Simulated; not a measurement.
Computed with DFT PBE, scalar-relativistic, plane waves, PAW. All cells share a 420 eV cutoff and Γ-centred k meshes spaced about 0.3 Å⁻¹ or finer (0.25 for metals, 2π included). No spin polarisation.

These are static total energies at zero pressure.

Two forms of Sn₃Se₂ were relaxed alike.

A.

Space group P4/mbm (No. 127). a = 8.238 Å, b = 8.238 Å, c = 4.101 Å, α = 90.00°, β = 90.00°, γ = 90.00°
```csv
atom,site,symmetry,x,y,z
Sn,4h,m.2m,0.3315,0.1685,0.5000
Sn,2a,4/m..,0.0000,0.0000,0.0000
Se,4g,m.2m,0.1611,0.3389,0.0000
```

B.

Space group P-3m1 (No. 164). a = 4.001 Å, b = 4.001 Å, c = 9.986 Å, α = 90.00°, β = 90.00°, γ = 120.00°
| atom | site | symmetry | x | y | z |
| --- | --- | --- | --- | --- | --- |
| Sn | 1a | -3m. | 0.0000 | 0.0000 | 0.0000 |
| Sn | 2d | 3m. | 0.6667 | 0.3333 | 0.3803 |
| Se | 2d | 3m. | 0.3333 | 0.6667 | 0.1938 |

Question: Which is lower in energy, and by how much?

Answer: B is lower, by 62 meV/atom. A has space group P4/mbm (No. 127), 27.8 Å³/atom and no gap on its mesh; B has space group P-3m1 (No. 164), 27.7 Å³/atom and no gap. Counting Se atoms around Sn (those within 1.25 times the shortest such distance or 1.15 times the sum of covalent radii, 1.27 where that leaves under three; the shortest distance is added where it exceeds 1.18 times the sum of covalent radii; a slash parts the counts of unlike sites), A has Sn 4 from 3.1 Å/2+4 and B has Sn 3/6. In A, Sn on a site of symmetry m2m has 2 Se at 2.85 Å and 4 Se at 3.40 Å; Sn on a site of symmetry 4/m is surrounded by 4 Se at 3.09 Å; around Se lie 2 Sn at 2.85 Å, 2 Sn at 3.09 Å and 4 Sn at 3.40 Å. In B, Sn on a site of symmetry -3m has 6 Se at 3.01 Å; Sn on a site of symmetry 3m has 3 Se at 2.97 Å and 3 Sn at 3.32 Å; Se has 6 Sn at 2.97–3.01 Å. Both come from trial cells of a structure search, whose lowest cell (Cm, 28.5 Å³/atom) lies 97 meV/atom below the lower of the two.

Cells relaxed within their symmetry can be saddle points. Some structure types and database cells were kept out of the candidates from the start, so a known form may be missing.

Time and hardware: 3 of the runs behind this (PBE cell relaxation; inputs of 5 to 10 atoms) took 1.8 to 6.9 min of wall time each, on 1 to 4 threads of Arm Neoverse V1. Launch command of the longest: `dft run input.yaml --threads 4 --pin off --max-ram 10240MiB --backend cpu --events-out ev --progress --plain --runs-dir out`. The hosts were shared with other jobs. The program was a development build.
